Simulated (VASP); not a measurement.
# SnTe (Fm-3m) in VASP: a series of runs

The runs below take SnTe through single point, with PBEsol, PBEsol+D3(BJ).

Everything below comes from runs of VASP 6.6.1. Logs are shortened: lines on timing, memory, paths and dates and some standing lists are left out, and cuts for length are marked.

**The experiment to reproduce.**

A printed reference work, textbook reports, for a bulk crystal of SnTe at 300 K: band gap 0.18 eV (direct).

The results are compared with them further down.

### Step 1. The cell of the first run

Symmetry: Fm-3m, No. 225, cubic system. Conventional cell: a = 6.288 Å, b = 6.288 Å, c = 6.288 Å, α = 90.00°, β = 90.00°, γ = 90.00°. Within 4.1 Å of Sn (site symmetry m-3m) lie 6 Te at 3.14 Å. Within 4.1 Å of Te (site symmetry m-3m) lie 6 Sn at 3.14 Å.

### Step 2. Single point, PBEsol

INCAR reads:

```
SYSTEM = SnTe
PREC = Accurate
ENCUT = 500
EDIFF = 1E-6
ISMEAR = 0
SIGMA = 0.01
LREAL = .False.
LASPH = .True.
NELM = 120
ALGO = Normal
ISIF = 2
LWAVE = .False.
LCHARG = .False.
GGA = PS
NBANDS = 17
GGA_COMPAT = .False.
```

KPOINTS reads:

```
Automatic mesh
0
Gamma
  10 10 10
  0 0 0
```

POSCAR reads:

```
SnTe
1.0
    0.0000000000      3.1440242593      3.1440242593
    3.1440242593      0.0000000000      3.1440242593
    3.1440242593      3.1440242593      0.0000000000
Sn Te
1 1
Direct
    0.0000000000      0.0000000000      0.0000000000
    0.5000000000      0.5000000000      0.5000000000
```

Potentials or basis: VASP PAW PBE potentials, release 64 (Sn_d, Te).

On the command line:

```
cat potpaw_PBE.64/Sn_d/POTCAR potpaw_PBE.64/Te/POTCAR > POTCAR
mpirun -np 1 vasp_std > vasp.out
```

OUTCAR:

```text
SYSTEM = SnTe
   PREC = Accurate
   ENCUT = 500
   EDIFF = 1E-6
   ISMEAR = 0
   LREAL = .False.
   LASPH = .True.
   NELM = 120
   ISIF = 2
   GGA = PS

 ion  position               nearest neighbor table
   1  0.000  0.000  0.000-   2 3.14   2 3.14   2 3.14   2 3.14   2 3.14   2 3.14
   2  0.500  0.500  0.500-   1 3.14   1 3.14   1 3.14   1 3.14   1 3.14   1 3.14

  LATTYP: Found a face centered cubic cell.
 ALAT       =     6.2880485186

  Lattice vectors:

 A1 = (   0.0000000000,   3.1440242593,   3.1440242593)
 A2 = (   3.1440242593,   0.0000000000,   3.1440242593)
 A3 = (   3.1440242593,   3.1440242593,   0.0000000000)

Analysis of symmetry for initial positions (statically):
=====================================================================
 Subroutine PRICEL returns:
 Original cell was already a primitive cell.

 Routine SETGRP: Setting up the symmetry group for a
 face centered cubic supercell.

 Subroutine GETGRP returns: Found 48 space group operations
 (whereof 48 operations were pure point group operations)
 out of a pool of 48 trial point group operations.

The static configuration has the point symmetry O_h .

Analysis of symmetry for dynamics (positions and initial velocities):
=====================================================================
 Subroutine PRICEL returns:
 Original cell was already a primitive cell.

 Routine SETGRP: Setting up the symmetry group for a
 face centered cubic supercell.

 Subroutine GETGRP returns: Found 48 space group operations
 (whereof 48 operations were pure point group operations)
 out of a pool of 48 trial point group operations.

The dynamic configuration has the point symmetry O_h .

 Subroutine INISYM returns: Found 48 space group operations
 (whereof 48 operations are pure point group operations),
 and found     1 'primitive' translations

----------------------------------------------------------------------------------------

                                     Primitive cell

  volume of cell :      62.1567

  direct lattice vectors                    reciprocal lattice vectors
     0.000000000  3.144024259  3.144024259    -0.159031852  0.159031852  0.159031852
     3.144024259  0.000000000  3.144024259     0.159031852 -0.159031852  0.159031852
     3.144024259  3.144024259  0.000000000     0.159031852  0.159031852 -0.159031852

  length of vectors
     4.446321748  4.446321748  4.446321748     0.275451247  0.275451247  0.275451247

  position of ions in fractional coordinates (direct lattice)
     0.000000000  0.000000000  0.000000000
     0.500000000  0.500000000  0.500000000

  ion indices of the primitive-cell ions
   primitive index   ion index
                 1           1
                 2           2

----------------------------------------------------------------------------------------

 KPOINTS: Automatic mesh

Automatic generation of k-mesh.
 Grid dimensions read from file:
 generate k-points for:   10   10   10

 Generating k-lattice:

  Cartesian coordinates                     Fractional coordinates (reciprocal lattice)
    -0.015903185  0.015903185  0.015903185     0.100000000  0.000000000  0.000000000
     0.015903185 -0.015903185  0.015903185     0.000000000  0.100000000  0.000000000
     0.015903185  0.015903185 -0.015903185     0.000000000  0.000000000  0.100000000

  Length of vectors
     0.027545125  0.027545125  0.027545125

  Shift w.r.t. Gamma in fractional coordinates (k-lattice)
     0.000000000  0.000000000  0.000000000

 Subroutine IBZKPT returns following result:
 ===========================================

 Found     47 irreducible k-points:

 Following reciprocal coordinates:
            Coordinates               Weight
  0.000000  0.000000  0.000000      1.000000
  0.100000  0.000000  0.000000      8.000000
  0.200000  0.000000  0.000000      8.000000
  0.300000  0.000000  0.000000      8.000000
  0.400000  0.000000  0.000000      8.000000
  0.500000  0.000000  0.000000      4.000000
[... 16 lines left out ...]
  0.300000  0.300000  0.000000      6.000000
  0.400000  0.300000  0.000000     24.000000
 [... further k-points ...]
   k-points           NKPTS =     47   k-points in BZ     NKDIM =     47   number of bands    NBANDS=     17
   number of dos      NEDOS =    301   number of ions     NIONS =      2
   total plane-waves  NPLWV =  32768
   dimension x,y,z NGX =    32 NGY =   32 NGZ =   32
   dimension x,y,z NGXF=    64 NGYF=   64 NGZF=   64
   ions per type =               1   1
   NGX,Y,Z   is equivalent  to a cutoff of  11.96, 11.96, 11.96 a.u.
   NGXF,Y,Z  is equivalent  to a cutoff of  23.93, 23.93, 23.93 a.u.
 SYSTEM =  SnTe
   PREC   = accura    normal or accurate (medium, high low for compatibility)
   ISTART =      0    job   : 0-new  1-cont  2-samecut
   ICHARG =      2    charge: 1-file 2-atom 10-const
   ISPIN  =      1    spin polarized calculation?
   LNONCOLLINEAR =      F non collinear calculations
   LSORBIT =      F    spin-orbit coupling
   LASPH  =      T    aspherical Exc in radial PAW
   ENCUT  =  500.0 eV  36.75 Ry    6.06 a.u.   8.11  8.11  8.11*2*pi/ulx,y,z
   NELM   =    120;   NELMIN=  2; NELMDL= -5     # of ELM steps
   EDIFF  = 0.1E-05   stopping-criterion for ELM
   LREAL  =      F    real-space projection
   EDIFFG = 0.1E-04   stopping-criterion for IOM
   NSW    =      0    number of steps for IOM
   IBRION =     -1    ionic relax: 0-MD 1-quasi-New 2-CG
   NFREE  =      0    steps in history (QN), initial steepest desc. (CG)
   ISIF   =      2    stress and relaxation
   ISYM   =      2    0-nonsym 1-usesym 2-fastsym
   POTIM  = 0.5000    time-step for ionic-motion
   TEBEG  =    0.0;   TEEND  =   0.0 temperature during run
   PSTRESS=    0.0 pullay stress
   NELECT =      20.0000    total number of electrons
   NUPDOWN=      -1.0000    fix difference up-down
   EMIN   =  10.00;   EMAX   =-10.00  energy-range for DOS
   EFERMI =   0.00;   METHOD = LEGACY
   ISMEAR =     0;   SIGMA  =   0.01  broadening in eV -4-tet -1-fermi 0-gaus
   EFERMI_NEDOS =   21; number of points for ismear=-14 and -15
   IALGO  =     38    algorithm
   IMIX   =      4    mixing-type and parameters
     AMIX     =   0.40;   BMIX     =  1.00
     AMIX_MAG =   1.60;   BMIX_MAG =  1.00
  volume/ion in A,a.u.               =      31.08       209.73
  Fermi-wavevector in a.u.,A,eV,Ry     =   1.121818  2.119928 17.122590  1.258475
  Thomas-Fermi vector in A             =   2.258474
   LORBIT       =      0    0 simple, 1 ext, 2 COOP (PROOUT), +10 PAW based schemes
   GGA     = PS    functional components
   LHFCALC =     F    Hartree Fock is set to
   AEXX    =    0.0000 exact exchange contribution
   IVDW    =     0    specifies the selected vdW correction
   LEPSILON=     F    determine dielectric tensor
   LRPA    =     F    only Hartree local field effects (RPA)
 non-spin polarized calculation
 Gauss-broadening in eV      SIGMA  =   0.01
  energy-cutoff  :      500.00
  volume of cell :       62.16
 maximum number of plane-waves:      1596
   NGX = 17   NGY = 17   NGZ = 17

 number of electron      20.0000012 magnetization

 Free energy of the ion-electron system (eV)
  ---------------------------------------------------
  ext. energy  EPLUGINS =         0.00000000
  ---------------------------------------------------
  free energy    TOTEN  =        -8.33894093 eV

  energy without entropy =       -8.33894093  energy(sigma->0) =       -8.33894093

 E-fermi :   6.9255     XC(G=0):  -9.6819

 val. band max:        6.8309844378   @ k =   0.5000   0.0000   0.0000
 cond. band min:       6.9923129575   @ k =   0.5000   0.0000   0.0000
 fundamental gap:      0.1613285197
 Fermi energy:         6.9254768077

 k-point     1 :       0.0000    0.0000    0.0000
  band No.  band energies     occupation
      1     -14.8986      2.00000
      2     -14.8986      2.00000
      3     -14.8914      2.00000
      4     -14.8914      2.00000
      5     -14.8914      2.00000
      6      -5.9827      2.00000
[... 9 lines left out ...]
     16      11.5901      0.00000
     17      13.5563      0.00000

 k-point     2 :       0.1000    0.0000    0.0000
  band No.  band energies     occupation
      1     -14.8990      2.00000
      2     -14.8990      2.00000
      3     -14.8912      2.00000
      4     -14.8908      2.00000
      5     -14.8908      2.00000
      6      -5.8970      2.00000
[... 9 lines left out ...]
     16      11.8020      0.00000
     17      14.3719      0.00000

 k-point     3 :       0.2000    0.0000    0.0000
  band No.  band energies     occupation
      1     -14.9003      2.00000
      2     -14.9003      2.00000
      3     -14.8908      2.00000
      4     -14.8890      2.00000
      5     -14.8890      2.00000
      6      -5.6491      2.00000
[... 9 lines left out ...]
     16      12.3895      0.00000
     17      15.8627      0.00000

 k-point     4 :       0.3000    0.0000    0.0000
  band No.  band energies     occupation
      1     -14.9020      2.00000
      2     -14.9020      2.00000
      3     -14.8903      2.00000
      4     -14.8867      2.00000
      5     -14.8867      2.00000
      6      -5.2752      2.00000
[... 9 lines left out ...]
     16      13.3137      0.00000
     17      17.6197      0.00000

 k-point     5 :       0.4000    0.0000    0.0000
  band No.  band energies     occupation
      1     -14.9035      2.00000
      2     -14.9035      2.00000
      3     -14.8899      2.00000
      4     -14.8848      2.00000
      5     -14.8848      2.00000
      6      -4.8753      2.00000
[... 9 lines left out ...]
     16      14.5297      0.00000
     17      16.8178      0.00000

 k-point     6 :       0.5000    0.0000    0.0000
  band No.  band energies     occupation
      1     -14.9041      2.00000
      2     -14.9041      2.00000
      3     -14.8897      2.00000
      4     -14.8840      2.00000
      5     -14.8840      2.00000
      6      -4.6793      2.00000
[... 9 lines left out ...]
     16      15.7298      0.00000
     17      15.7298      0.00000

 k-point     7 :       0.1000    0.1000    0.0000
  band No.  band energies     occupation
      1     -14.9001      2.00000
      2     -14.8981      2.00000
      3     -14.8917      2.00000
      4     -14.8903      2.00000
      5     -14.8903      2.00000
      6      -5.8686      2.00000
[... 9 lines left out ...]
     16      12.1701      0.00000
     17      13.8647      0.00000

 k-point     8 :       0.2000    0.1000    0.0000
  band No.  band energies     occupation
      1     -14.9018      2.00000
      2     -14.8983      2.00000
      3     -14.8917      2.00000
      4     -14.8890      2.00000
      5     -14.8887      2.00000
      6      -5.6751      2.00000
[... 9 lines left out ...]
     16      12.8224      0.00000
     17      14.6432      0.00000
[... 203 lines left out ...]
      1     -14.9082      2.00000
      2     -14.9002      2.00000
      3     -14.8900      2.00000
      4     -14.8848      2.00000
      5     -14.8829      2.00000
      6      -4.5931      2.00000
[... 9 lines left out ...]
     16      15.8791      0.00000
     17      16.5483      0.00000

 k-point    20 :      -0.4000    0.2000    0.0000
  band No.  band energies     occupation
      1     -14.9068      2.00000
      2     -14.9018      2.00000
      3     -14.8883      2.00000
      4     -14.8854      2.00000
      5     -14.8836      2.00000
      6      -4.5360      2.00000
[... 9 lines left out ...]
     16      14.4819      0.00000
     17      17.3381      0.00000

 k-point    21 :      -0.3000    0.2000    0.0000
  band No.  band energies     occupation
      1     -14.9044      2.00000
      2     -14.9027      2.00000
      3     -14.8884      2.00000
      4     -14.8856      2.00000
      5     -14.8853      2.00000
      6      -4.7885      2.00000
[... 9 lines left out ...]
     16      14.8725      0.00000
     17      16.2162      0.00000

 k-point    22 :      -0.2000    0.2000    0.0000
  band No.  band energies     occupation
      1     -14.9027      2.00000
      2     -14.9019      2.00000
      3     -14.8897      2.00000
      4     -14.8872      2.00000
      5     -14.8859      2.00000
      6      -5.1541      2.00000
[... 9 lines left out ...]
     16      14.9608      0.00000
     17      15.3910      0.00000

 k-point    23 :       0.3000    0.3000    0.0000
  band No.  band energies     occupation
      1     -14.9101      2.00000
      2     -14.8954      2.00000
      3     -14.8940      2.00000
      4     -14.8840      2.00000
      5     -14.8840      2.00000
      6      -5.0609      2.00000
[... 9 lines left out ...]
     16      15.4415      0.00000
     17      15.4448      0.00000

 k-point    24 :       0.4000    0.3000    0.0000
  band No.  band energies     occupation
      1     -14.9122      2.00000
      2     -14.8955      2.00000
      3     -14.8939      2.00000
      4     -14.8828      2.00000
      5     -14.8824      2.00000
      6      -4.7729      2.00000
[... 9 lines left out ...]
     16      16.0799      0.00000
     17      16.5290      0.00000

 [... further k-points ...]
[... 5 lines left out ...]
  --------------------------------------------------------------------------------------
  -------------------------------------------------------------------------------------
  Total       -0.0069092     -0.0069092     -0.0069092      0.0000000      0.0000000     -0.0000000
  in kB       -0.1780951     -0.1780951     -0.1780951      0.0000000      0.0000000     -0.0000000
  external PRESSURE =      -0.1780951 kB  Pullay stress =       0.0000000 kB

 VOLUME and BASIS-vectors are now :
 -----------------------------------------------------------------------------
  energy-cutoff  :      500.00
  volume of cell :       62.16
      direct lattice vectors                 reciprocal lattice vectors
     0.000000000  3.144024259  3.144024259    -0.159031852  0.159031852  0.159031852
     3.144024259  0.000000000  3.144024259     0.159031852 -0.159031852  0.159031852
     3.144024259  3.144024259  0.000000000     0.159031852  0.159031852 -0.159031852

 POSITION                                       TOTAL-FORCE (eV/Angst)
 -----------------------------------------------------------------------------------
      0.00000      0.00000      0.00000         0.000000      0.000000      0.000000
      3.14402      3.14402      3.14402        -0.000000     -0.000000     -0.000000
 -----------------------------------------------------------------------------------
    total drift:                                0.000000     -0.000000     -0.000000

  FREE ENERGIE OF THE ION-ELECTRON SYSTEM (eV)
  ---------------------------------------------------
  free  energy   TOTEN  =        -8.3389409269 eV

  energy  without entropy=       -8.3389409269  energy(sigma->0) =       -8.33894093
```

Run time: 21 s. Hardware: 1 thread of Intel Xeon 8481C, shared host; peak memory 0.2 GiB.

Results:

```yaml
Free_energy: -8.3389 eV
Pressure: 0.0 GPa
Band_gap_on_the_k_mesh: 0.16 eV
```

Levels at points of the mesh, in eV from the valence-band top:
| k point | band 7 | band 8 | band 9 | band 10 | band 11 | band 12 | band 13 | band 14 |
| --- | --- | --- | --- | --- | --- | --- | --- | --- |
| (0.00, 0.00, 0.00) | -4.63 | -2.10 | -2.10 | -2.10 | 3.40 | 3.40 | 3.40 | 4.76 |
| (0.50, 0.00, 0.00) | -8.34 | -1.76 | -1.76 | 0.00 | 0.16 | 0.39 | 0.39 | 7.76 |
| (0.50, 0.50, 0.00) | -6.44 | -5.59 | -3.72 | -3.72 | 2.13 | 5.00 | 5.00 | 6.47 |

Caveat: semilocal functionals underestimate gaps, and a narrow one can read as zero; the PAW data sets were made with another functional, which shifts forces and pressure a little; spin-orbit coupling is left out, which moves the levels of the heavy elements.

### Step 3. Single point, PBEsol+D3(BJ)

This run uses another cell than the first one, of 29.91 Å³/atom.

INCAR: that of step 2 with these lines changed.

```diff
@@ -14,2 +14,3 @@
 GGA = PS
+IVDW = 12
 NBANDS = 17
```

KPOINTS reads:

```
regular mesh
0
Gamma
  10 10 10
  0 0 0
```

POSCAR reads:

```
SnTe
1.0
    0.0000000000      3.1040920647      3.1040920647
    3.1040920647      0.0000000000      3.1040920647
    3.1040920647      3.1040920647      0.0000000000
Sn Te
1 1
Direct
    0.0000000000      0.0000000000      0.0000000000
    0.5000000000      0.5000000000      0.5000000000
```

Potentials or basis: VASP PAW PBE potentials, release 64 (Sn_d, Te).

On the command line:

```
cat potpaw_PBE.64/Sn_d/POTCAR potpaw_PBE.64/Te/POTCAR > POTCAR
mpirun -np 1 vasp_std > vasp.out
```

Wall time 25 s (1 thread of Intel Xeon (Emerald Rapids), shared host); peak memory 0.21 GiB.

Results (log left out):

- Free energy: -9.1372 eV
- Pressure: -0.2 GPa
- Band gap on the k mesh: 0.28 eV
- Dispersion energy per atom: -0.406 eV

Levels at points of the mesh, in eV from the valence-band top:
| k point | band 8 | band 9 | band 10 | band 11 | band 12 | band 13 |
| --- | --- | --- | --- | --- | --- | --- |
| (0.00, 0.00, 0.00) | -2.18 | -2.18 | -2.18 | 3.51 | 3.51 | 3.51 |
| (0.50, 0.00, 0.00) | -1.83 | -1.83 | 0.00 | 0.28 | 0.36 | 0.36 |
| (0.50, 0.50, 0.00) | -5.85 | -3.89 | -3.89 | 2.00 | 5.22 | 5.22 |

Caveat: three body term missing; semilocal functionals underestimate gaps, and a narrow one can read as zero; the PAW data sets were made with another functional, which shifts forces and pressure a little; spin-orbit coupling is left out, which moves the levels of the heavy elements.

### Step 4. Against experiment

Step 2. Against the measured gap of SnTe, 0.18 eV (direct; 300 K; a printed reference work, textbook), the calculated 0.16 eV is off by -0.02 eV. Spin-orbit coupling on Sn, Te is left out. The value is that of PBEsol on a finite k mesh, which can miss the band edges, without temperature or zero-point motion. Semilocal functionals fall short of measured gaps as a rule.

Step 3. Measured gap of SnTe: 0.18 eV (direct; 300 K; a printed reference work, textbook). This calculation gives 0.28 eV (+0.10 eV). Spin-orbit coupling on Sn, Te is left out. The value is that of PBEsol+D3(BJ) on a finite k mesh, which can miss the band edges, without temperature or zero-point motion.
